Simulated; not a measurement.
The calculation used DFT PBE, scalar-relativistic, plane waves, PAW. Cutoff 420 eV, Γ-centred meshes of about 0.25 Å⁻¹ or finer for metals and 0.3 Å⁻¹ for insulators (2π included), Gaussian smearing. No spin polarisation.

All energies are static (0 K, no zero-point motion).

Two relaxed structures of Li2Si2Au3:

A.

```xyz
7
Lattice="4.0292 -4.4232 0.0000 4.0292 4.4232 0.0000 0.0000 0.0000 3.3637" Properties=species:S:1:pos:R:3 pbc="T T T"
Li    1.6697    0.0000    1.6819
Li    6.3887    0.0000    1.6819
Si    4.0292    2.0512    1.6819
Si    4.0292   -2.0512    1.6819
Au    2.0146    2.2116    0.0000
Au    2.0146   -2.2116    0.0000
Au    4.0292    0.0000    0.0000
```

B.

```xyz
7
Lattice="4.3063 0.0000 0.0000 0.0000 4.3063 0.0000 0.0000 0.0000 6.2038" Properties=species:S:1:pos:R:3 pbc="T T T"
Li    2.1531    0.0000    4.7864
Li    0.0000    2.1531    1.4174
Si    0.0000    2.1531    4.6868
Si    2.1531    0.0000    1.5170
Au    2.1531    2.1531    3.1019
Au    2.1531    2.1531    0.0000
Au    0.0000    0.0000    3.1019
```

Question: Which is lower in energy, and by how much?

Answer: B is lower, by 24 meV/atom. A has space group Cmmm (No. 65), 17.1 Å³/atom and no gap on its mesh; B has space group P-4m2 (No. 115), 16.4 Å³/atom and no gap. Counting Au or Li atoms around Si (for each partner element, those within 1.25 times its shortest distance or 1.15 times the sum of covalent radii, where it is the nearest in units of that sum or under 1.3; a plus sign parts groups by distance over the sum of covalent radii), A has Si 6+4 and B has Si 6+6. The denser one is the lower, and pressure would at first widen the difference. In A, Li has 6 Au at 2.80–2.90 Å, 2 Si at 2.90 Å, 2 Si at 3.13 Å and 3 Li at 3.34–3.36 Å; Si is surrounded by 6 Au at 2.63–2.65 Å, 2 Li at 2.90 Å, 2 Li at 3.13 Å and 2 Si at 3.36 Å; Au on a site of symmetry 2/m is surrounded by 4 Si at 2.63 Å, 4 Li at 2.80 Å, 2 Au at 2.99 Å and 2 Au at 3.36 Å; 1 more site not described. In B, Li is surrounded by 2 Au at 2.58 Å, 4 Au at 2.73 Å, 5 Si at 2.93–3.05 Å and 1 Si at 3.27 Å; Si is surrounded by 6 Au at 2.63–2.67 Å, 5 Li at 2.93–3.05 Å and 1 Li at 3.27 Å; Au on its first site is surrounded by 4 Si at 2.67 Å, 4 Li at 2.73 Å and 6 Au at 3.04–3.10 Å; 2 more sites not described. Both come from trial cells of a structure search, whose lowest cell (C2/m, 17.7 Å³/atom) lies 66 meV/atom below the lower of the two.

For metals, differences of a few meV/atom aren't resolved. Spin–orbit coupling, which can matter for Au, is left out. With atoms moved at random, B came back. A had no clear such test and can be a saddle point. Some structure types and database cells were kept out of the candidates from the start, so a known form may be missing.

Cost: 3 of the runs behind this (PBE cell relaxation; inputs of 7 atoms) needed 58 s to 3 min of wall time each, on one thread of Intel Xeon 6975P-C (Granite Rapids). Launch command: `dft run input.yaml --threads 1 --pin off --max-ram 2560MiB --backend cpu --events-out ev --progress --plain --runs-dir out`. The hosts were shared, and the program was a development build.
